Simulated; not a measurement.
SnS2: the functional and the phonons

SnS2 in CdI2-type (1T) layers, in a typed cell, not relaxed.

```
Sn S
1.0
     1.85000   -3.20429    0.00000
     1.85000    3.20429    0.00000
     0.00000    0.00000    5.90000
Sn S
1 2
Direct
  0.00000 0.00000 0.00000
  0.33333 0.66667 0.25000
  0.66667 0.33333 0.75000
```

Computed with an electronic-structure code (plane-wave DFT, scalar-relativistic): PBE; all-electron PAW datasets (no frozen core) at 310 eV; k mesh 6×6×4; fixed occupations; no spin. Phonons (linear response) are harmonic and in cm⁻¹; i marks an unstable mode. Zone-centre lists hold the optical modes without the non-analytic term.

Caveats: coarse k mesh; the program warns that the mesh is coarse for the field response.

At 23.32 Å³ an atom it gives top Γ mode (cm⁻¹) 328; lowest Γ mode (cm⁻¹) 195.

Task: Repeat with r2SCAN in the same cell, on the same kind of potentials and mesh (r2SCAN by finite displacements). What changes?

Result: 
```tsv
functional	cutoff (eV)	volume (Å³/atom)	top Γ mode (cm⁻¹)	lowest Γ mode (cm⁻¹)
r2SCAN in the same cell	310	23.32	332	194
```
